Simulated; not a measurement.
# zincblende-structured LaSe

Computed with an electronic-structure code (plane waves, PAW, 420 eV cutoff): PBE, scalar-relativistic, no spin polarisation, 10×10×10 k-mesh, Gaussian smearing of 0.05 eV. The datasets are the program's generated set soft_2.

```
La Se
1.0
     0.00000    3.38969    3.38969
     3.38969    0.00000    3.38969
     3.38969    3.38969    0.00000
La Se
1 1
Direct
  0.00000 0.00000 0.00000
  0.25000 0.25000 0.25000
```

This is a trial structure; measured cells of the compound in the Crystallography Open Database are in space group Fm-3m (rock salt).

The run above is the reference. The same cell was run again with other input settings; several of them aren't fit for production, so the rows show the settings' effect and aren't properties of the material.

```tsv
keys changed	outcome	ΔE (meV/atom)	P (GPa)	gap on the mesh (eV)	cell moment (μB)	largest force component (eV/Å)	SCF iterations	rough core-seconds	new warnings
none (reference)	converged	0.0	0.0	metal	–	0.000	–	–	–
hamiltonian.xc: "pbe" → "pbesol"; scf.mixing.preconditioner: "ldos"	converged	–	-1.8	metal	–	0.000	7	8	–
basis.ecutwfc: 420 → "33.1 Ry"; hamiltonian.dispersion: "d4"	converged	–	-1.2	metal	–	0.000	7	9	–
kpoints.mp_grid.grid: [10, 10, 10] → [15, 15, 15]; basis.ecutwfc: 420 → "18.4 Ry"	converged	314.3	0.0	metal	–	0.000	7	8	cutoff below recommended
basis.ecutwfc: 420 → "350 eV"	converged	1.8	0.0	metal	–	0.000	7	5	cutoff below recommended
scf.convergence.dr2_threshold: 1e-08; kpoints.mp_grid.grid: [10, 10, 10] → [12, 12, 12]	converged	0.0	0.0	metal	–	0.000	8	12	stress scf threshold loose
accuracy: "high"	converged	0.0	0.0	metal	–	0.000	10	12	–
```

ΔE is the energy with the smearing extrapolated to zero. It is left out where the change alters the Hamiltonian or the spin treatment. The varied runs start from atomic densities (corrected by the program's trained start where that serves), with the default search for lower states unless a row changes it.

Question: What happens with these changes: hamiltonian.xc: "pbe" → "revpbe"; scf.initial_density.chi_scale: 0.0; kpoints.mp_grid.grid: [10, 10, 10] → [3, 3, 3]?

Answer: outcome converged, P (GPa) 0.6, gap on the mesh (eV) metal, largest force component (eV/Å) 0.000, SCF iterations 8, rough core-seconds 2.

Question: What happens with these changes: basis.xc_grid: 3; basis.ecutwfc: 420 → "500 eV"; hamiltonian.pseudopotentials: {"kind": "nc"}?

Answer: outcome converged, P (GPa) -2.8, gap on the mesh (eV) metal, largest force component (eV/Å) 0.000, SCF iterations 9, rough core-seconds 9, new warnings cutoff below recommended.

Other pseudopotential files need their own cutoff; where it is too low, pressure and moments show the cutoff and not the files.

The pair part of a dispersion correction pulls inward (a three-body part mostly pushes out), and in metals and ionic crystals with large ions it often overbinds.

1 further run (cut off, refused for memory, with changed atoms or starts, or in doubt) is left out.

Of the reference: Scalar-relativistic only: spin–orbit splittings of the heavy atoms' levels are missing. The cell is a metal with an odd number of electrons, and spin polarisation wasn't tried.

Hardware used for the timed runs behind this: 2 threads of Arm Neoverse V2. The hosts were shared, and the program was a development build.
